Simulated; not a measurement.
# TiP (F-43m) in the unnamed code: settings compared

The runs below take TiP through band structure, with HSE06, HSE03, HSEsol.

All numbers are computed with the unnamed code; they aren't measurements. Logs are shortened: lines on timing, memory, paths and dates and some standing lists are left out, and cuts for length are marked.

## 1. The crystal as given

The structure is cubic, space group F-43m (No. 216). Conventional cell: a = 5.551 Å, b = 5.551 Å, c = 5.551 Å, α = 90.00°, β = 90.00°, γ = 90.00°. Ti (site symmetry -43m) is surrounded by 4 P at 2.40 Å. Around P (site symmetry -43m) lie 4 Ti at 2.40 Å.

The cell was built by a generator and needn't be a form met in nature.

## 2. Band structure, HSE06

input

```
crystal:
  lattice:
    - [0.0, 2.7753, 2.7753]
    - [2.7753, 0.0, 2.7753]
    - [2.7753, 2.7753, 0.0]
  atoms:
    - { symbol: Ti, position: [0.5, 0.5, 0.5] }
    - { symbol: P, position: [0.25, 0.25, 0.25] }
hamiltonian:
  xc: hse06
  pseudopotentials: { kind: paw }
kpoints:
  mp_grid: { grid: [4, 4, 4] }
  band_path:
    path:
      - [[0.0, 0.0, 0.0], [0.5, 0.0, 0.5], [0.5, 0.25, 0.75], [0.375, 0.375, 0.75], [0.0, 0.0, 0.0], [0.5, 0.5, 0.5], [0.625, 0.25, 0.625], [0.5, 0.25, 0.75], [0.5, 0.5, 0.5], [0.375, 0.375, 0.75]]
      - [[0.625, 0.25, 0.625], [0.5, 0.0, 0.5]]
    npoints: 4
scf:
  occupations: { method: fermi_dirac, width: 0.05 }
  n_extra_bands: 6
output:
  forces: true
  stress: true
  eigenvalues: true
  fatbands: false
```

Potentials or basis: unnamed-code PAW.

The program printed:

```text
Warning: output.stress: scf.convergence.dr2_threshold = 1e-7 eV (the SCF's general default) is looser than the 2e-10 eV advised for a printed stress (1e-10 eV for each atom of the cell: 2). What an SCF threshold leaves in a stress goes as its square root, and in the free energy as the threshold itself, and one threshold admits the most on a small cell: of the crystals measured, under no hybrid functional and no lock of the moments, on runs that ended without the residual-converged pass, on stresses that held no estimate of that error, the worst erred by over 100 MPa in a component at 1e-7 eV an atom and by under 5 at 1e-10. Set scf.convergence.dr2_threshold to 2e-10 eV or tighter. The threshold is an SCF's pass mark: one that does not reach it within its budget of iterations ends unconverged, or closes short of it on a stop that the run arms, and scf.convergence.dr2_threshold's page says what that costs each kind of run
Warning: output.stress: scf.exx.energy_threshold = 1e-6 eV is looser than the 2e-8 eV advised for a stress under a hybrid functional (1e-8 eV for each atom of the cell: 2). Every SCF of the exchange loop can meet its threshold on dr2 while the loop round them stops early: no threshold on dr2 bounds what that leaves in the stress. Set scf.exx.energy_threshold to 2e-8 eV or tighter. The threshold is the loop's pass mark: a loop that does not reach it within its budget of cycles ends unconverged, and scf.exx.energy_threshold's page has the law
scf.n_extra_bands = 6 over 9 filled bands (N_el = 17.0): the run solves 15 bands
GPUs: using 1 of 1 available (devices: 1).
Engine: dft, x86_64-unknown-linux-gnu
Pseudopotentials: kind: paw
Pseudopotential: Ti, paw, valence charge 12, recommended cutoff 420 eV (normal), Ti.paw
Pseudopotential: P, paw, valence charge 5, recommended cutoff 420 eV (normal), P.paw
Functional definition: HSE06
  parameter a = 0.25
  parameter omega = 0.11/bohr
  exchange = pbe_x - a*pbe_x_sr(omega) + a*exact_x_sr(omega)
  correlation = pbe_c
device memory: the entry about to start is reckoned to put 0.6 GiB on a device that reports 57.2 GiB free (of which the cap on the GPU budget leaves the run 18.0 GiB)
GPU FFT provider: cuFFT
GPU libraries: cuBLAS 13.8.2, cuFFT 12.4.0, cuSOLVER 12.3.4
Crystal: 2 atoms, lattice volume = 42.752 Å³
Basis set: ecut = 420 eV, 869 PW (Γ), exchange–correlation on 54×54×54 points (8 copies of the dense FFT grid, shifted against one another)
Bands: 15, of which v1, the nominal top of the filled ones, is band 9 counted from 1 (8 counted from 0)
Symmetry: 24 space group operations
Space group: F-43m (ITA 216), of the structure as read, at distance tolerance 3.5e-5 Å
k-points: 8 of 64 (time reversal used)
Non-local potential: Ti, projectors of the file, l = 0: 3, l = 1: 2, l = 2: 3, l = 3: 1
Non-local potential: P, projectors of the file, l = 0: 2, l = 1: 2, l = 2: 2
PAW form: soft (Blöchl's): semilocal exchange-correlation on the pseudo side does not see the compensation charge
PAW frozen core: Ti, regenerated for the run's functional, and the local potential with it (the file was generated under x = pbe(κ = 0.804, μ = 0.2195149727645171), c = pbe(β = 0.06672455060314922))
PAW frozen core: P, regenerated for the run's functional, and the local potential with it (the file was generated under x = pbe(κ = 0.804, μ = 0.2195149727645171), c = pbe(β = 0.06672455060314922))
PAW one-centre angular grid: Ti, 590 points (default); XC on 64 Gauss nodes
PAW one-centre angular grid: P, 110 points (default); XC on 64 Gauss nodes
Initial density: superposition of atomic densities (neutral atoms: chi_scale 0, normalization atom), corrected by the library's trained network
Initial wavefunctions: pseudopotential atomic-orbital guess
GPU buffer pool allocated for 19683 grid points (all kernels)
GPU transforms: local potential and band sums: pruned to the plane-wave sphere, on 25×27×27
Functional: x = pbe(κ = 0.804, μ = 0.2195149727645171), c = pbe(β = 0.06672455060314922), warm-up for x = pbe(κ = 0.804, μ = 0.2195149727645171) + 0.25 (exact − pbe) at short range (hse, ω = 0.20786987370883472 Å⁻¹), c = pbe(β = 0.06672455060314922); HSE06 as pw.x's `hse` composes it (authors' and Libxc's form: `xc: wpbeh`)
SCF iter   1: F=—  HF=-3256.373595 eV  |F-HF|=—  |Δ(HF+E_count)|=         —  Δρ=3.09e-3  dr2=3.79e-3  ethr=1.77e-3  ⟨swp⟩=9.4  Hψ=539  notcnv=0
preconditioner: auto → none  [insulator: Δε(μ)=0.363 eV  Ē_g=7.458 eV  σ=0.050 eV  W_gap=0.72  n_scr=14 (ndim 8)  ℏωp=17.0 eV  f_vac=0.000  D(μ)=3.22/eV (n_scr^D=26)]
SCF iter   2: F=—  HF=-3256.374136 eV  |F-HF|=—  |Δ(HF+E_count)|=   5.42e-4  Δρ=1.63e-3  dr2=9.68e-4  ethr=2.23e-5  ⟨swp⟩=4.9  Hψ=293  notcnv=0  defer=4
iter 3 solved again at ethr=2.52e-8 eV; its pass at ethr=5.69e-6 eV (dr2=4.29e-6 eV) is discarded
SCF iter   3: F=—  HF=-3256.374302 eV  |F-HF|=—  |Δ(HF+E_count)|=   1.65e-4  Δρ=1.11e-4  dr2=2.89e-6  ethr=2.52e-8  ⟨swp⟩=4.1  Hψ=501  notcnv=0
eigensolver tolerance schedule: the retry pair's looser diagonalisation over-reported the residual by 0.48 of it (diagonalisation noise at 0.49 of the residual, at the tolerance the schedule requests for it); recorded, not acted on — ethr = c·dr2/N_el stays at c = 1.0e-1
SCF iter   4: F=—  HF=-3256.374302 eV  |F-HF|=—  |Δ(HF+E_count)|=   3.31e-7  Δρ=1.79e-5  dr2=7.25e-8  ethr=1.70e-8  ⟨swp⟩=3.4  Hψ=241  notcnv=0
SCF iter   5: F=—  HF=-3256.374302 eV  |F-HF|=—  |Δ(HF+E_count)|=   8.62e-8  Δρ=2.48e-6  dr2=1.29e-9  ethr=4.26e-10  ⟨swp⟩=3.2  Hψ=233  notcnv=0
SCF iter   6: F=-3256.374302 eV  HF=-3256.374302 eV  |F-HF|=2.09e-11  |Δ(HF+E_count)|=   2.86e-9  Δρ=2.35e-7  dr2=1.92e-11  ethr=7.56e-12  ⟨swp⟩=3.6  Hψ=244  notcnv=0
SCF 1 converged in 6 iterations: F = -3256.374302 eV  dr2 = 1.92e-11
device memory: the entry about to start is reckoned to put 1.2 GiB on a device that reports 57.1 GiB free (of which the cap on the GPU budget leaves the run 18.0 GiB)
GPU FFT provider: cuFFT
GPU libraries: cuBLAS 13.8.2, cuFFT 12.4.0, cuSOLVER 12.3.4
Initial density: handed on by an earlier stage of this run
Initial wavefunctions: those handed on with the density
GPU buffer pool allocated for 19683 grid points (all kernels)
GPU transforms: local potential and band sums: pruned to the plane-wave sphere, on 25×27×27
Functional: x = pbe(κ = 0.804, μ = 0.2195149727645171) + 0.25 (exact − pbe) at short range (hse, ω = 0.20786987370883472 Å⁻¹), c = pbe(β = 0.06672455060314922); HSE06 as pw.x's `hse` composes it (authors' and Libxc's form: `xc: wpbeh`)
Exchange kernel: α = 0.2500, screened, ω = 0.2079 Å⁻¹, Wigner–Seitz truncation, v(0) = 1024.0765 eV·Å³, q-mesh 4×4×4, nearest image of the exchange supercell L = 15.70 Å, pair-density grid 15×15×15, without the augmentation charges, whose exchange is taken in its separable form by FFT convolution over the k-point mesh (sized by the pseudopotential files, 24×24×24 at the most), smooth part of the exact exchange by density-matrix convolution in up to 1.19 GiB of GPU memory as planned if the GPU has room (build and FFT work areas not counted)
Frozen-core exchange: fock
iter 1 solved again at ethr=2.18e-3 eV; its pass at ethr=1.00e-1 eV (dr2=3.70e-1 eV) is discarded
SCF iter   1: F=—  HF=-3256.336256 eV  |F-HF|=—  |Δ(HF+E_count)|=         —  Δρ=2.61e-2  dr2=4.30e-1  ethr=2.18e-3  ⟨swp⟩=3.9  Hψ=545  notcnv=0
preconditioner: auto → Kerker (q_TF=auto, 2.340 Å⁻¹)  [metal: Δε(μ)=0.109 eV  Ē_g=9.055 eV  σ=0.050 eV  W_gap=0.45  n_scr=14 (ndim 8)  ℏωp=17.0 eV  f_vac=0.000  D(μ)=2.73/eV (n_scr^D=26)]
SCF iter   2: F=—  HF=-3256.252877 eV  |F-HF|=—  |Δ(HF+E_count)|=   8.34e-2  Δρ=6.28e-3  dr2=2.19e-2  ethr=2.18e-3  ⟨swp⟩=3.1  Hψ=282  notcnv=0
preconditioner: auto → none  [insulator: Δε(μ)=0.126 eV  Ē_g=8.836 eV  σ=0.050 eV  W_gap=0.52  n_scr=14 (ndim 8)  ℏωp=17.0 eV  f_vac=0.000  D(μ)=2.54/eV (n_scr^D=26)]
SCF iter   3: F=—  HF=-3256.253953 eV  |F-HF|=—  |Δ(HF+E_count)|=   1.08e-3  Δρ=4.25e-3  dr2=6.17e-3  ethr=1.14e-4  ⟨swp⟩=3.1  Hψ=305  notcnv=0
SCF iter   4: F=—  HF=-3256.255095 eV  |F-HF|=—  |Δ(HF+E_count)|=   1.14e-3  Δρ=1.71e-3  dr2=7.35e-4  ethr=2.59e-5  ⟨swp⟩=3.1  Hψ=262  notcnv=0
SCF iter   5: F=—  HF=-3256.255552 eV  |F-HF|=—  |Δ(HF+E_count)|=   4.57e-4  Δρ=3.98e-4  dr2=6.57e-5  ethr=2.51e-6  ⟨swp⟩=3.2  Hψ=309  notcnv=0
SCF iter   6: F=-3256.255577 eV  HF=-3256.255578 eV  |F-HF|=1.73e-6  |Δ(HF+E_count)|=   2.68e-5  Δρ=5.98e-5  dr2=2.26e-6  ethr=2.82e-7  ⟨swp⟩=3.0  Hψ=212  notcnv=0
SCF 2 stopped early in 6 iterations: F = -3256.255577 eV  dr2 = 2.26e-6
hybrid outer 1: dexx = +3.505e-2 eV, tail = 5.68e-5 eV
GPU FFT provider: cuFFT
GPU libraries: cuBLAS 13.8.2, cuFFT 12.4.0, cuSOLVER 12.3.4
GPU buffer pool allocated for 19683 grid points (all kernels)
GPU transforms: local potential and band sums: pruned to the plane-wave sphere, on 25×27×27
Exchange kernel: α = 0.2500, screened, ω = 0.2079 Å⁻¹, Wigner–Seitz truncation, v(0) = 1024.0765 eV·Å³, q-mesh 4×4×4, nearest image of the exchange supercell L = 15.70 Å, pair-density grid 15×15×15, without the augmentation charges, whose exchange is taken in its separable form by FFT convolution over the k-point mesh (sized by the pseudopotential files, 24×24×24 at the most), smooth part of the exact exchange by density-matrix convolution in up to 1.19 GiB of GPU memory as planned if the GPU has room (build and FFT work areas not counted)
Frozen-core exchange: fock
SCF iter   1: F=—  HF=-3256.254952 eV  |F-HF|=—  |Δ(HF+E_count)|=         —  Δρ=6.19e-5  dr2=1.14e-6  ethr=1.67e-6  ⟨swp⟩=3.8  Hψ=316  notcnv=0
preconditioner: auto → none  [insulator: Δε(μ)=0.229 eV  Ē_g=8.829 eV  σ=0.050 eV  W_gap=0.81  n_scr=14 (ndim 8)  ℏωp=17.0 eV  f_vac=0.000  D(μ)=1.38/eV (n_scr^D=14)]
SCF iter   2: F=—  HF=-3256.254954 eV  |F-HF|=—  |Δ(HF+E_count)|=   1.70e-6  Δρ=3.65e-5  dr2=3.42e-7  ethr=5.31e-9  ⟨swp⟩=3.6  Hψ=261  notcnv=0
SCF iter   3: F=—  HF=-3256.254954 eV  |F-HF|=—  |Δ(HF+E_count)|=   1.52e-7  Δρ=2.61e-5  dr2=4.72e-7  ethr=1.99e-9  ⟨swp⟩=3.8  Hψ=235  notcnv=0  defer=1
SCF iter   4: F=-3256.254954 eV  HF=-3256.254954 eV  |F-HF|=3.98e-9  |Δ(HF+E_count)|=   1.32e-7  Δρ=4.24e-6  dr2=6.32e-9  ethr=1.99e-9  ⟨swp⟩=2.8  Hψ=197  notcnv=0
SCF 3 converged in 4 iterations: F = -3256.254954 eV  dr2 = 6.32e-9
  Residual-converged pass: ⟨swp⟩=4.0  Hψ=276  notcnv=0  max |occ|·‖R‖ = 2.2e-6 eV (tolerance 2.4e-6 eV)  dr2=4.35e-9  dr2_onsite=1.16e-9  max |Δocc| = 8.6e-11
hybrid outer 2: dexx = +1.544e-6 eV, tail = 3.62e-8 eV, Δε = 2.02e-3 eV (about 5.44e-5 eV left of the loop's levels)
device memory: the entry about to start is reckoned to put 0.4 GiB on a device that reports 52.4 GiB free (of which the cap on the GPU budget leaves the run 18.0 GiB)
NSCF: frozen V_eff on 42 k-points, pencils in batches of 32, up to order 68
hybrid SCF converged: 2 outer / 10 inner (+6 warm-up), last move |dexx| = 1.54e-6 eV, tail = 3.62e-8 eV
Stability not checked: this state was not tested for a lower state beside it, because the functional holds exact exchange (a hybrid, or Hartree-Fock), whose exchange loop this test does not read (fock_operator; see scf.lower_state_search)
Free energy (F): -3256.254954 eV
Frozen-core exchange: fock
Harris-Foulkes:  -3256.254954 eV  (|F-HF|=3.98e-9)
Internal energy: -3256.241939 eV  (E = F + TS)
E sigma→0 (E₀):  -3256.248447 eV
Entropy (-TS):   -0.013014 eV (-6.507 meV/atom)
Fermi energy:    8.048248 eV
--- Per-component energies (eV) ---
  E_band       = -255.705723
  E_kinetic    = 341.160068
  E_local      = -1217.015096  (includes V_loc(G=0)·N_el)
  E_nonlocal   = 39.495681
  E_hartree    = 484.882895
  E_xc         = -128.689761
  E_vxc        = -146.593404  (∫ρ·V_xc dr)
  E_exx        = -47.349450  (= α·E_x^exact, valence–valence)
  E_paw        = -1598.586825  (= ΣΔE_a)
  E_vpaw       = -147.819859  (= ΣTr[D̂ρ^β])
  E_aug_tail   = 0.000120  (compensation charges beyond the density's cutoff)
  E_ewald      = -1129.891983
  E_core_change = -0.247590  (= ΣΔE_core)
  E_smearing   = -0.013014  (= −TS)
  E_closure    = 0.000003  (closes the sum)
  Σ components = -3256.254954   (vs F -3256.254954, Δ=0.00e0)
--- Forces (eV/Å), atoms counted from 1 ---
  atom   1  Ti    -0.00000000     0.00000000     0.00000000
  atom   2  P     -0.00000000     0.00000000     0.00000000
  max |Σ_I F_I| component: 4.35e-16 eV/Å
--- Stress (GPa, compression-positive) ---
       -1.574430      -0.000000      -0.000000
       -0.000000      -1.574430       0.000000
       -0.000000       0.000000      -1.574430
  P = ⅓ Tr σ = -1.5744 GPa (-15.744 kbar)
--- Band table (eV; the first three rows and the last of 8) ---
  k-point 0: bands = ["-54.4292", "-29.0401", "-29.0401", "-29.0401", "-4.6575", "4.6158", "4.6158", "4.6158", "9.2410", "9.2410", "11.9973", "13.5429", "13.5429", "13.5429", "16.1164"]
  k-point 1: bands = ["-54.4273", "-29.0689", "-29.0451", "-29.0451", "-4.0904", "3.7236", "4.8431", "4.8431", "9.0920", "9.0920", "10.8712", "12.7433", "12.7433", "13.7092", "16.0608"]
  k-point 2: bands = ["-54.4255", "-29.0984", "-29.0500", "-29.0500", "-3.4137", "2.9657", "5.0220", "5.0220", "9.1439", "9.4151", "9.4151", "11.5223", "11.5223", "13.7117", "17.0379"]
  k-point 7: bands = ["-54.4242", "-29.0817", "-29.0776", "-29.0642", "-3.0026", "3.7752", "4.3632", "5.3843", "7.1555", "8.6088", "9.9733", "10.0949", "11.3870", "15.7274", "17.2080"]
```

It took 18 s on 1 × NVIDIA H100 80GB HBM3 with 2 threads of AMD EPYC 7R13 (Zen 3), shared host; peak memory 1.5 GiB.

Results:

```
Free energy            : -3256.2550 eV
Pressure               : -1.6 GPa
Band gap on the k mesh : none (metal or under the smearing width)
```

Levels at the corners of the path, in eV from the Fermi level:
| point | band 6 | band 7 | band 8 | band 9 | band 10 | band 11 | band 12 | band 13 |
| --- | --- | --- | --- | --- | --- | --- | --- | --- |
| Γ | -3.43 | -3.43 | -3.43 | 1.19 | 1.19 | 3.95 | 5.49 | 5.49 |
| X | -5.11 | -2.53 | -2.53 | -0.88 | 1.61 | 1.75 | 1.75 | 2.01 |
| W | -4.27 | -3.69 | -2.66 | -0.89 | 0.56 | 1.93 | 2.05 | 3.34 |
| K | -4.59 | -3.44 | -2.64 | -0.70 | 1.14 | 1.26 | 2.62 | 2.90 |
| Γ | -3.43 | -3.43 | -3.43 | 1.19 | 1.19 | 3.95 | 5.49 | 5.49 |
| L | -5.08 | -3.03 | -3.03 | 1.10 | 1.37 | 1.37 | 3.47 | 3.47 |
| U | -4.59 | -3.44 | -2.64 | -0.70 | 1.14 | 1.26 | 2.62 | 2.90 |
| W | -4.27 | -3.69 | -2.66 | -0.89 | 0.56 | 1.93 | 2.05 | 3.34 |
| L | -5.08 | -3.03 | -3.03 | 1.10 | 1.37 | 1.37 | 3.47 | 3.47 |
| K | -4.59 | -3.44 | -2.64 | -0.70 | 1.14 | 1.26 | 2.62 | 2.90 |
| U | -4.59 | -3.44 | -2.64 | -0.70 | 1.14 | 1.26 | 2.62 | 2.90 |
| X | -5.11 | -2.53 | -2.53 | -0.88 | 1.61 | 1.75 | 1.75 | 2.01 |

Caveat: the k mesh is coarse (spacing up to 0.49 Å⁻¹), so the values aren't converged, least of all with exact exchange; the PAW data sets come from PBE, with cores solved anew for the run's functional, which leaves a small shift of forces and pressure; the thresholds are loose for stress.

## 3. Band structure, HSE03

Changes to input since step 2:

```diff
@@ -9,3 +9,3 @@
 hamiltonian:
-  xc: hse06
+  xc: { exchange: pbe, correlation: pbe, exx: { coeff: 0.25, omega: 0.3 } }
   pseudopotentials: { kind: paw }
```

Potentials or basis: unnamed-code PAW.

Run time: 18 s. Hardware: 1 × NVIDIA H100 80GB HBM3 with 2 threads of AMD EPYC 7R13 (Zen 3), shared host; peak memory 1.5 GiB.

The run converged. Its results:

```yaml
Free_energy: -3256.2888 eV
Pressure: -1.4 GPa
Band_gap_on_the_k_mesh: none (metal or under the smearing width)
```

Levels at the corners of the path, in eV from the Fermi level:
| point | band 7 | band 8 | band 9 | band 10 | band 11 | band 12 |
| --- | --- | --- | --- | --- | --- | --- |
| Γ | -3.28 | -3.28 | 1.06 | 1.06 | 3.86 | 5.37 |
| X | -2.40 | -2.40 | -0.79 | 1.50 | 1.68 | 1.68 |
| W | -3.56 | -2.53 | -0.80 | 0.51 | 1.79 | 1.97 |
| K | -3.30 | -2.51 | -0.62 | 1.06 | 1.18 | 2.50 |
| Γ | -3.28 | -3.28 | 1.06 | 1.06 | 3.86 | 5.37 |
| L | -2.89 | -2.89 | 1.04 | 1.26 | 1.26 | 3.38 |
| U | -3.30 | -2.51 | -0.62 | 1.06 | 1.18 | 2.50 |
| W | -3.56 | -2.53 | -0.80 | 0.51 | 1.79 | 1.97 |
| L | -2.89 | -2.89 | 1.04 | 1.26 | 1.26 | 3.38 |
| K | -3.30 | -2.51 | -0.62 | 1.06 | 1.18 | 2.50 |
| U | -3.30 | -2.51 | -0.62 | 1.06 | 1.18 | 2.50 |
| X | -2.40 | -2.40 | -0.79 | 1.50 | 1.68 | 1.68 |

Caveat: the k mesh is coarse (spacing up to 0.49 Å⁻¹), so the values aren't converged, least of all with exact exchange; the PAW data sets come from PBE, with cores solved anew for the run's functional, which leaves a small shift of forces and pressure; the thresholds are loose for stress.

## 4. Band structure, HSEsol

Changes to input since step 3:

```diff
@@ -9,3 +9,6 @@
 hamiltonian:
-  xc: { exchange: pbe, correlation: pbe, exx: { coeff: 0.25, omega: 0.3 } }
+  xc:
+    exchange: hjs_pbesol
+    correlation: pbesol
+    exx: { coeff: 0.25, omega: 0.207 }
   pseudopotentials: { kind: paw }
```

Wall time 19 s (1 × NVIDIA H100 80GB HBM3 with 2 threads of AMD EPYC 7R13 (Zen 3), shared host); peak memory 1.6 GiB.

The run converged. Its results:

| Quantity | Value |
| --- | --- |
| Free energy | -3226.9680 eV |
| Pressure | -3.7 GPa |
| Band gap on the k mesh | none (metal or under the smearing width) |

Levels at the corners of the path, in eV from the Fermi level:
| point | band 6 | band 7 | band 8 | band 9 | band 10 | band 11 | band 12 | band 13 |
| --- | --- | --- | --- | --- | --- | --- | --- | --- |
| Γ | -3.39 | -3.39 | -3.39 | 1.17 | 1.17 | 3.93 | 5.54 | 5.54 |
| X | -5.10 | -2.49 | -2.49 | -0.88 | 1.59 | 1.78 | 1.78 | 1.98 |
| W | -4.26 | -3.66 | -2.62 | -0.88 | 0.58 | 1.90 | 2.07 | 3.33 |
| K | -4.57 | -3.41 | -2.59 | -0.68 | 1.14 | 1.26 | 2.62 | 2.90 |
| Γ | -3.39 | -3.39 | -3.39 | 1.17 | 1.17 | 3.93 | 5.54 | 5.54 |
| L | -5.06 | -2.99 | -2.99 | 1.12 | 1.35 | 1.35 | 3.50 | 3.50 |
| U | -4.57 | -3.41 | -2.59 | -0.68 | 1.14 | 1.26 | 2.62 | 2.90 |
| W | -4.26 | -3.66 | -2.62 | -0.88 | 0.58 | 1.90 | 2.07 | 3.33 |
| L | -5.06 | -2.99 | -2.99 | 1.12 | 1.35 | 1.35 | 3.50 | 3.50 |
| K | -4.57 | -3.41 | -2.59 | -0.68 | 1.14 | 1.26 | 2.62 | 2.90 |
| U | -4.57 | -3.41 | -2.59 | -0.68 | 1.14 | 1.26 | 2.62 | 2.90 |
| X | -5.10 | -2.49 | -2.49 | -0.88 | 1.59 | 1.78 | 1.78 | 1.98 |

Caveat: the k mesh is coarse (spacing up to 0.49 Å⁻¹), so the values aren't converged, least of all with exact exchange; the PAW data sets come from PBE, with cores solved anew for the run's functional, which leaves a small shift of forces and pressure; the thresholds are loose for stress.

## 5. Summary

| level | gap on the mesh (eV) | pressure (GPa) |
| --- | --- | --- |
| HSE06 | none | -1.6 |
| HSE03 | none | -1.4 |
| HSEsol | none | -3.7 |

Alike in all rows: task band structure; potentials or basis unnamed-code PAW; no spin polarisation; cell as given; k mesh 4 × 4 × 4; cutoff (eV) 420; smearing fermi-dirac 0.05 eV; the mesh is coarse, so values aren't converged.

Caveats: all runs use coarse meshes; the PAW data sets come from PBE, with cores solved anew for the run's functional, which leaves a small shift of forces and pressure; the thresholds are loose for stress.

Absolute energies hang on the potentials; compare differences alone.
